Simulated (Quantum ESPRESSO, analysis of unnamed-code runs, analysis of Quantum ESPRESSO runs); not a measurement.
# Sb on a Ga site in GaAs: charge-transition level against experiment (Quantum ESPRESSO), part 2 of 4

How near does this set-up come to the measured charge-transition level? Subject: Sb on a Ga site in GaAs. Set-up: PBEsol, GBRV 1.5 PBEsol, 32-site cell, PBEsol lattice, k: the single point 1/4 1/4 1/4 then 2x2x2 shifted, dielectric constants 10.9 and 12.9 (handbook). The model is a cell of 32 host atoms with 1 Ga taken out and 1 Sb put in. The level is the Fermi energy at which two charge states have equal formation energy, after a correction for the images of the charge. A local or semilocal functional is the cheapest first rung.

Quantum ESPRESSO 7.5; PBEsol, GBRV 1.5 PBEsol, 32-site cell, PBEsol lattice, k: the single point 1/4 1/4 1/4 then 2x2x2 shifted, dielectric constants 10.9 and 12.9 (handbook).

So far: The starting structure; Relaxation, charge +1.

### 3. Single point, charge +1

The relaxed structure is kept, and the final numbers are taken at the final level and k-points.

This step: Quantum ESPRESSO plane-wave DFT, PBEsol, GBRV 1.5 PBEsol potentials; single point of a defect supercell.

Input file pw.in:

```
&CONTROL
  calculation = 'scf'
  prefix = 'pwscf'
  outdir = './tmp'
  pseudo_dir = './pseudo'
  tprnfor = .true.
  disk_io = 'low'
/
&SYSTEM
  ibrav = 0
  nat = 32
  ntyp = 3
  ecutwfc = 45
  ecutrho = 360
  nbnd = 194
  occupations = 'smearing'
  smearing = 'fd'
  degauss = 0.00073499
  nspin = 2
  starting_magnetization(1) = 0.0263
  starting_magnetization(2) = 0.0333
  starting_magnetization(3) = 0.1
  tot_magnetization = 1
  tot_charge = 1
  nosym = .true.
/
&ELECTRONS
  conv_thr = 3d-08
  electron_maxstep = 100
  mixing_beta = 0.3
/
ATOMIC_SPECIES
Ga    69.7230 ga_pbesol_v1.4.uspp.F.UPF
Sb   121.7600 sb_pbesol_v1.4.uspp.F.UPF
As    74.9216 as_pbesol_v1.uspp.F.UPF
CELL_PARAMETERS angstrom
  -5.6543511318    5.6543511318   -5.6543511318
   5.6543511318    5.6543511318    5.6543511318
   5.6543511318   -5.6543511318   -5.6543511318
ATOMIC_POSITIONS crystal
Ga    -0.0062396658   -0.0074813160   -0.0052136466
Ga    -0.0061845315    0.2446483210    0.7423247077
[... 1 atom line left out ...]
Ga    -0.0023921849    0.7554494593    0.2501768559
[... 1 atom line left out ...]
Ga     0.2491823999    0.2483294964    0.5063104924
Sb     0.2501066660    0.4997713475    0.2499226400
[... 2 atom lines left out ...]
Ga     0.5051453830    0.2474312750    0.2501715345
Ga     0.5047167183    0.5002431635   -0.0020550236
[... 4 atom lines left out ...]
Ga     0.7573144491    0.7528097021    0.5024642332
[... 2 atom lines left out ...]
As    -0.0211702216    0.5001840002    0.2505251885
[... 2 atom lines left out ...]
As     0.2495910032    0.2279958555    0.2505146916
As     0.2492647303    0.5005483373   -0.0218744102
[... 4 atom lines left out ...]
As     0.5210905644    0.7719890695    0.5220207926
[... 3 atom lines left out ...]
As     0.7477108044    0.7509751347    0.2500677101
K_POINTS automatic
2 2 2 1 1 1
```

Input file pp_potential.in:

```
&INPUTPP
  prefix = 'pwscf'
  outdir = './tmp'
  filplot = 'potential.dat'
  plot_num = 11
/
&PLOT
  nfile = 1
  filepp(1) = 'potential.dat'
  iflag = 3
  output_format = 6
  fileout = 'potential.cube'
/
```

The run is started by

```sh
$ OMP_NUM_THREADS=1 mpirun -n 4 pw.x -nk 2 -in pw.in > pw.out
$ OMP_NUM_THREADS=1 mpirun -n 4 pp.x -in pp_potential.in > pp_potential.out
```

Output:

```text
[banner, memory and clock lines left out]
          URL

     bravais-lattice index     =            0
     lattice parameter (alat)  =      18.5073  a.u.
     unit-cell volume          =    4879.8325 (a.u.)^3
     number of atoms/cell      =           32
     number of atomic types    =            3
     number of electrons       =       379.00 (up: 190.00, down: 189.00)
     number of Kohn-Sham states=          194
     kinetic-energy cutoff     =      45.0000  Ry
     charge density cutoff     =     360.0000  Ry
     scf convergence threshold =      3.0E-08
     mixing beta               =       0.3000
     number of iterations used =            8  plain     mixing
     Exchange-correlation= SLA  PW   PSX  PSC
                           (   1   4  10   8   0   0   0)

     celldm(1)=  18.507266  celldm(2)=   0.000000  celldm(3)=   0.000000
     celldm(4)=   0.000000  celldm(5)=   0.000000  celldm(6)=   0.000000

     crystal axes: (cart. coord. in units of alat)
               a(1) = (  -0.577350   0.577350  -0.577350 )
               a(2) = (   0.577350   0.577350   0.577350 )
               a(3) = (   0.577350  -0.577350  -0.577350 )

     reciprocal axes: (cart. coord. in units 2 pi/alat)
               b(1) = (  0.000000  0.866025 -0.866025 )
               b(2) = (  0.866025  0.866025 -0.000000 )
               b(3) = (  0.866025  0.000000 -0.866025 )

     PseudoPot. # 1 for Ga read from file:
     ga_pbesol_v1.4.uspp.F.UPF
     Pseudo is Ultrasoft + core correction, Zval = 19.0
     Generated by new atomic code, or converted to UPF format
     Using radial grid of  871 points,  6 beta functions with:
                l(1) =   0
                l(2) =   0
                l(3) =   1
                l(4) =   1
                l(5) =   2
                l(6) =   2
     Q(r) pseudized with  8 coefficients,  rinner =    1.250   1.250   1.250
                                                       1.250   1.250

     PseudoPot. # 2 for Sb read from file:
     sb_pbesol_v1.4.uspp.F.UPF
     Pseudo is Ultrasoft + core correction, Zval = 15.0
     Generated by new atomic code, or converted to UPF format
     Using radial grid of  891 points,  6 beta functions with:
                l(1) =   0
                l(2) =   0
                l(3) =   1
                l(4) =   1
[...]
Q(r) pseudized with  8 coefficients,  rinner =    1.350   1.350   1.350
                                                       1.350   1.350

     PseudoPot. # 3 for As read from file:
     as_pbesol_v1.uspp.F.UPF
     Pseudo is Ultrasoft + core correction, Zval =  5.0
     Generated by new atomic code, or converted to UPF format
     Using radial grid of  875 points,  6 beta functions with:
[...]
l(2) =   0
                l(3) =   1
                l(4) =   1
                l(5) =   2
                l(6) =   2
     Q(r) pseudized with  8 coefficients,  rinner =    1.300   1.300   1.300
                                                       1.300   1.300

     atomic species   valence    mass     pseudopotential
     Ga               19.00    69.72300     Ga( 1.00)
     Sb               15.00   121.76000     Sb( 1.00)
     As                5.00    74.92160     As( 1.00)

     Starting magnetic structure
     atomic species   magnetization
     Ga              0.026
     Sb              0.033
     As              0.100

     No symmetry found

   Cartesian axes

     site n.     atom                  positions (alat units)
         1        Ga     tau(   1) = (  -0.0037270  -0.0049117   0.0022932  )
         2        Ga     tau(   2) = (   0.5733998  -0.2909042  -0.2837630  )
         3        Ga     tau(   3) = (   0.5826398  -0.0046223  -0.0018606  )
         4        Ga     tau(   4) = (   0.5819798   0.2903381   0.2931004  )
         5        Ga     tau(   5) = (   0.2891397  -0.2889380  -0.5771270  )
         6        Ga     tau(   6) = (   0.2918261  -0.0050799  -0.2928109  )
         7        Sb     tau(   7) = (   0.2884369   0.2886494  -0.0001489  )
         8        Ga     tau(   8) = (   0.2914358   0.5816786   0.2939699  )
         9        Ga     tau(   9) = (   0.0054469   0.0040803  -0.5749894  )
        10        Ga     tau(  10) = (  -0.0043547   0.2900637  -0.2932279  )
        11        Ga     tau(  11) = (  -0.0037693   0.5814003  -0.0013963  )
        12        Ga     tau(  12) = (   0.5821712   0.2864164  -0.2931920  )
        13        Ga     tau(  13) = (  -0.2885480   0.2880814  -0.5773536  )
        14        Ga     tau(  14) = (  -0.2896817   0.5726076  -0.2839381  )
        15        Ga     tau(  15) = (   0.2885978   0.2885419  -0.5767522  )
        16        Ga     tau(  16) = (   0.2874970   0.5817727  -0.2926987  )
        17        As     tau(  17) = (   0.4341878  -0.4314638  -0.4346929  )
        18        As     tau(  18) = (   0.4319150  -0.1444070  -0.1419415  )
        19        As     tau(  19) = (   0.4456448   0.1319179   0.1563632  )
        20        As     tau(  20) = (   0.4316717   0.4307812   0.4331891  )
        21        As     tau(  21) = (   0.1447239  -0.1465039  -0.4342739  )
        22        As     tau(  22) = (   0.1321668   0.1311002  -0.1571027  )
[...]
absolute magnetization    =     1.04 Bohr mag/cell

     iteration # 11     ecut=    45.00 Ry     beta= 0.30
     Davidson diagonalization with overlap
     ethr =  1.93E-09,  avg # of iterations =  3.6

     total energy              =   -7050.35521135 Ry
     estimated scf accuracy    <       0.00000140 Ry

     total magnetization       =     1.00 Bohr mag/cell
     absolute magnetization    =     1.04 Bohr mag/cell

     iteration # 12     ecut=    45.00 Ry     beta= 0.30
     Davidson diagonalization with overlap
     ethr =  3.70E-10,  avg # of iterations =  4.1

     total energy              =   -7050.35521201 Ry
     estimated scf accuracy    <       0.00000014 Ry

     total magnetization       =     1.00 Bohr mag/cell
     absolute magnetization    =     1.04 Bohr mag/cell

     iteration # 13     ecut=    45.00 Ry     beta= 0.30
     Davidson diagonalization with overlap
     ethr =  3.56E-11,  avg # of iterations =  5.5

     total energy              =   -7050.35521219 Ry
     estimated scf accuracy    <       0.00000016 Ry

     total magnetization       =     1.00 Bohr mag/cell
     absolute magnetization    =     1.04 Bohr mag/cell

     iteration # 14     ecut=    45.00 Ry     beta= 0.30
     Davidson diagonalization with overlap
     ethr =  3.56E-11,  avg # of iterations =  4.0

     Magnetic moment per site  (integrated on atomic sphere of radius R)
     atom   1 (R=0.102)  charge= 17.0116  magn=  0.0019
     atom   2 (R=0.102)  charge= 17.0117  magn=  0.0019
     atom   3 (R=0.102)  charge= 17.0112  magn=  0.0019
     atom   4 (R=0.102)  charge= 17.0110  magn=  0.0019
     atom   5 (R=0.102)  charge= 17.0197  magn=  0.0085
     atom   6 (R=0.102)  charge= 17.0117  magn=  0.0019
     atom   7 (R=0.112)  charge= 12.0976  magn=  0.0868
     atom   8 (R=0.102)  charge= 17.0119  magn=  0.0020
     atom   9 (R=0.102)  charge= 17.0111  magn=  0.0019
     atom  10 (R=0.102)  charge= 17.0113  magn=  0.0018
[...]
atom  28 (R=0.102)  charge=  2.6565  magn=  0.0694
     atom  29 (R=0.102)  charge=  2.6771  magn=  0.0049
     atom  30 (R=0.102)  charge=  2.6772  magn=  0.0048
     atom  31 (R=0.102)  charge=  2.6772  magn=  0.0048
     atom  32 (R=0.102)  charge=  2.6775  magn=  0.0047

     End of self-consistent calculation

 ------ SPIN UP ------------

          k = 0.4330 0.4330-0.4330 ( 24868 PWs)   bands (ev):

   -86.7787 -86.7780 -86.7778 -86.7776 -86.7773 -86.7771 -86.7768 -86.7768
   -86.7766 -86.7764 -86.7761 -86.7749 -86.7673 -86.7672 -86.7671 -86.7668
   -86.7664 -86.7663 -86.7656 -86.7654 -86.7651 -86.7650 -86.7649 -86.7649
   -86.7648 -86.7646 -86.7644 -86.7638 -86.7637 -86.7635 -86.7629 -86.7629
   -86.7624 -86.7624 -86.7624 -86.7614 -86.7027 -86.7024 -86.7014 -86.7013
   -86.7013 -86.7010 -86.6990 -86.6978 -86.6976 -21.9913 -21.9907 -21.9904
   -21.9746 -21.9746  -7.4864  -7.4753  -7.4749  -7.4747  -7.4726  -7.4721
    -7.4718  -7.4709  -7.4707  -7.4646  -7.4643  -7.4636  -7.4209  -7.4176
    -7.4173  -7.4171  -7.3686  -7.3682  -7.3678  -7.3670  -7.3669  -7.3667
    -7.3658  -7.3656  -7.3567  -7.3567  -7.3547  -7.3544  -7.3543  -7.3491
[...]
8.6064   9.0742

          k = 0.0000 0.4330 0.0000 ( 24879 PWs)   bands (ev):

[...]
9.2852   9.2884

          k = 0.0000 0.0000-0.4330 ( 24879 PWs)   bands (ev):

[...]
9.2844   9.2883

          k =-0.4330 0.0000 0.0000 ( 24879 PWs)   bands (ev):

[...]
9.2827   9.2911

 ------ SPIN DOWN ----------

          k = 0.4330 0.4330-0.4330 ( 24868 PWs)   bands (ev):

[...]
8.6494   9.1272

          k = 0.0000 0.4330 0.0000 ( 24879 PWs)   bands (ev):

[...]
9.3221   9.3248

          k = 0.0000 0.0000-0.4330 ( 24879 PWs)   bands (ev):

[...]
9.3215   9.3247

          k =-0.4330 0.0000 0.0000 ( 24879 PWs)   bands (ev):

[...]
2.4201   2.6079   2.6086   2.6206   3.3026   3.3049   3.3972   3.4494
     3.9565   4.1272   4.1302   4.1886   4.6469   4.6549   4.6582   4.8684
     4.8771   4.8846   4.8861   4.9172   4.9357   4.9370   4.9696   4.9992
     5.0005   5.0244   5.2623   5.8959   5.9296   5.9309   6.0347   6.0597
     6.0952   6.0960   6.2058   6.6228   6.6233   8.2754   8.6241   9.2446
     9.3200   9.3270

     the spin up/dw Fermi energies are     8.3425    7.1698 ev

!    total energy              =   -7050.35521228 Ry
     estimated scf accuracy    <          8.7E-09 Ry
     smearing contrib. (-TS)   =      -0.00000000 Ry
     internal energy E=F+TS    =   -7050.35521228 Ry

     The total energy is F=E-TS. E is the sum of the following terms:
     one-electron contribution =   -6218.77358209 Ry
     hartree contribution      =    3237.19699653 Ry
     xc contribution           =   -1263.98424092 Ry
     ewald contribution        =   -2804.79438580 Ry

     total magnetization       =     1.00 Bohr mag/cell
     absolute magnetization    =     1.04 Bohr mag/cell

     convergence has been achieved in  14 iterations

     Forces acting on atoms (cartesian axes, Ry/au):

     atom    1 type  1   force =     0.00051533    0.00059681    0.00030061
     atom    2 type  1   force =     0.00064616   -0.00074307   -0.00094509
     atom    3 type  1   force =    -0.00080366    0.00058248   -0.00003594
     atom    4 type  1   force =    -0.00069905    0.00053769   -0.00026809
     atom    5 type  1   force =     0.00033106    0.00005441    0.00015094
     atom    6 type  1   force =    -0.00019093    0.00099833    0.00073767
     atom    7 type  2   force =     0.00032148   -0.00007182    0.00000209
     atom    8 type  1   force =     0.00047348   -0.00061552   -0.00105542
     atom    9 type  1   force =    -0.00095879   -0.00080676    0.00027014
     atom   10 type  1   force =     0.00069998    0.00050856    0.00095697
[...]
atom   28 type  3   force =     0.00246007    0.00261013   -0.00211452
     atom   29 type  3   force =    -0.00130898   -0.00065453    0.00155890
     atom   30 type  3   force =    -0.00132171   -0.00125663    0.00082693
     atom   31 type  3   force =    -0.00124067    0.00134316   -0.00125141
     atom   32 type  3   force =    -0.00123862    0.00074963   -0.00145935

     Total force =     0.011804     Total SCF correction =     0.000296
```

Hardware: 4 MPI ranks of Arm Neoverse V1, shared host.

Read from the output:

```yaml
total_moment: 1.0000 μB
integral_of_the_absolute_spin_density: 1.041 μB
```

[end of part 2 of 4]

[Logs are printed without paths, hosts, clocks, repeated set-up lines and the standing remarks that a program may print on its own settings, such as how far it seeks lower states.]

[Hosts, paths, dates, database ids (printed as entryN), source tags and the programs' standing remarks are cut or masked in the printed files.]

[For some hosts the program warned that the k-mesh of the response run may be too coarse for force constants and the static dielectric constant; such warnings are not shown here.]
